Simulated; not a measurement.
# TbN (CsCl-type structure)

Method: PBE+U (U_eff = 6 eV on Tb 4f), scalar-relativistic; collinear spin; PAW, 420 eV, 10×10×10 k-mesh, Gaussian smearing of 0.05 eV. The datasets are the program's generated set soft_2.

Space group Pm-3m (No. 221). a = 3.023 Å, b = 3.023 Å, c = 3.023 Å, α = 90.00°, β = 90.00°, γ = 90.00°
```csv
atom,site,symmetry,x,y,z
Tb,1a,m-3m,0.0000,0.0000,0.0000
N,1b,m-3m,0.5000,0.5000,0.5000
```

This is a trial structure; measured cells of the compound in the Crystallography Open Database are in space group Fm-3m (rock salt).

Magnetic state: ferromagnetic, site spin moments Tb 5.99; N -0.12 μB.

Question: Which orbitals carry the states at the Fermi level, and how many states are there?

Answer: Within 0.1 eV of it: N 2p 56 %, Tb 5d 41 % (shares among the projected shells; no valence p shell of Tb is among them). The density of states at the Fermi level is about 0.3 states/eV per cell, averaged over 0.3 eV.

Density of states (tetrahedra, averaged over 0.4 eV; states/eV per cell of 2 atoms; energy in eV from the Fermi level; projections on Löwdin-orthogonalised atomic orbitals, summed over sites):

```tsv
E	total	Tb 4f down	N 2p	Tb 4f up	Tb 5d up	Tb 5d down
-7.65	2.3	0.0	0.0	2.2	0.0	0.0
-7.25	0.0	0.0	0.0	0.0	0.0	0.0
-6.85	2.5	0.0	0.0	2.5	0.0	0.0
-6.45	0.0	0.0	0.0	0.0	0.0	0.0
-6.05	0.0	0.0	0.0	0.0	0.0	0.0
-5.65	0.0	0.0	0.0	0.0	0.0	0.0
-5.25	0.0	0.0	0.0	0.0	0.0	0.0
-4.85	0.1	0.0	0.0	0.0	0.0	0.0
-4.45	0.4	0.0	0.2	0.0	0.1	0.1
-4.05	1.7	0.9	0.4	0.0	0.1	0.2
-3.65	2.5	1.4	0.6	0.0	0.2	0.2
-3.25	2.1	0.1	1.2	0.0	0.3	0.3
-2.85	1.5	0.0	0.9	0.0	0.2	0.2
-2.45	1.2	0.0	0.7	0.0	0.2	0.1
-2.05	1.4	0.0	1.0	0.0	0.2	0.1
-1.65	1.5	0.0	1.1	0.0	0.2	0.1
-1.25	1.4	0.0	0.9	0.0	0.2	0.1
-0.85	2.2	0.1	1.7	0.0	0.2	0.2
-0.45	1.3	0.0	1.0	0.0	0.1	0.1
-0.05	0.3	0.0	0.2	0.0	0.1	0.0
0.35	0.4	0.0	0.1	0.0	0.2	0.1
0.75	0.5	0.0	0.1	0.0	0.3	0.1
1.15	0.9	0.0	0.1	0.0	0.5	0.2
1.55	0.8	0.0	0.1	0.0	0.3	0.3
1.95	0.9	0.1	0.1	0.0	0.2	0.5
2.35	1.9	1.4	0.0	0.0	0.2	0.3
2.75	6.7	6.2	0.2	0.0	0.1	0.2
3.15	7.0	6.5	0.1	0.0	0.2	0.2
3.55	0.8	0.3	0.1	0.0	0.2	0.2
3.95	1.0	0.1	0.1	0.0	0.5	0.2
4.35	1.2	0.0	0.1	0.0	0.6	0.2
4.75	1.8	0.0	0.1	0.0	0.8	0.4
5.15	1.7	0.0	0.2	0.0	0.6	0.5
5.55	1.8	0.0	0.2	0.0	0.5	0.8
5.95	1.8	0.0	0.3	0.0	0.5	0.8
```

Formal charges Tb³⁺, N³⁻ leave Tb³⁺ with an open 4f⁸ shell. The run still finds no gap: within 0.1 eV of the Fermi level the projected states are 56 % N 2p, 41 % Tb 5d.

Hund's first rule gives Tb³⁺ with 8 f electrons 6 unpaired spins, a spin moment of 6 μB; the run has 5.99 μB on Tb (atomic spheres) and 8.09 f electrons on orthogonalised orbitals. The moment is close to the ion's, so in this run the shell is localised and nearly fully polarised. Without spin–orbit coupling the orbital moment, which adds to the spin in such a shell (free ion: L = 3 beside 2S = 6), is missing, so this isn't the moment that neutrons would see.

Open d and f shells can converge to several self-consistent states; this is the one that the run reached. These numbers lack spin–orbit coupling. The order of the orbitals lowers the symmetry, along an axis that is one of several equivalent ones. Site moments are of spin, integrated over atomic spheres. The moments were started parallel, and the real magnetic order may be another.

A lower state of the open shells can't be excluded, and forces and pressures are less sure for it.

Cost: the run behind this (2 atoms in its input, 2 SCF iterations) took 18 s (wall time) on 2 threads of Arm Neoverse V2, with a peak memory of 0.6 GiB. Launch command: `dft run input.yaml --threads 2 --pin off --max-ram 2662MiB --backend cpu --events-out ev --progress --plain --runs-dir out`. The host was shared with other jobs. The program was a development build.
